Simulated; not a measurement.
Method: DFT PBE, scalar-relativistic, plane waves, PAW. Settings: cutoff 420 eV, Γ-centred meshes spaced at most about 0.3 Å⁻¹ (2π included), Gaussian smearing. No spin polarisation in the final relaxations.

All energies are static (0 K, no zero-point motion). All come from trial cells, and lower structures may exist.

Problem. These unrelaxed guesses for Al3GaN4 are each relaxed within their symmetry. Order them by the energy at which they end, lowest first.
A.

```
Al Ga N
1.0
     3.35804    0.00000    0.00000
    -1.67902    2.90815    0.00000
     0.00000    0.00000   10.91046
Al Ga N
3 1 4
Direct
  0.33333 0.66667 0.00000
  0.33333 0.66667 0.50000
  0.66667 0.33333 0.25000
  0.66667 0.33333 0.75000
  0.33333 0.66667 0.18750
  0.33333 0.66667 0.68750
  0.66667 0.33333 0.43750
  0.66667 0.33333 0.93750
```

B.

```
Al Ga N
1.0
     3.35223    0.00000    0.00000
     0.00000    3.35223    0.00000
     0.00000    0.00000    9.48153
Al Ga N
3 1 4
Direct
  0.00000 0.00000 0.75000
  0.50000 0.50000 0.00000
  0.00000 0.00000 0.25000
  0.50000 0.50000 0.50000
  0.50000 0.00000 0.87500
  0.00000 0.50000 0.12500
  0.50000 0.00000 0.37500
  0.00000 0.50000 0.62500
```

C.

```
Al Ga N
1.0
     3.35223    0.00000    0.00000
     0.00000    3.35223    0.00000
     0.00000    0.00000    9.48153
Al Ga N
3 1 4
Direct
  0.00000 0.00000 0.00000
  0.50000 0.50000 0.25000
  0.50000 0.50000 0.75000
  0.00000 0.00000 0.50000
  0.00000 0.00000 0.75000
  0.50000 0.50000 0.00000
  0.00000 0.00000 0.25000
  0.50000 0.50000 0.50000
```

Solution. A (ends in P3m1, 0 meV/atom), B (ends in P-4m2, 14 meV/atom), C (ends in P4/mmm, 264 meV/atom).

Cells relaxed within their symmetry can be saddle points. Some structure types and database cells were kept out of the candidates from the start, so a known form may be missing.

Run times: 3 of the runs behind this (PBE cell relaxation; inputs of 8 atoms) needed 62 to 89 s of wall time each, on one thread of Intel Xeon at 2.5 GHz (Skylake/Cascade Lake). Launch command: `dft run input.yaml --threads 1 --pin off --max-ram 2560MiB --backend cpu --events-out ev --progress --plain --runs-dir out`. The hosts were shared with other jobs. The program was a development build.
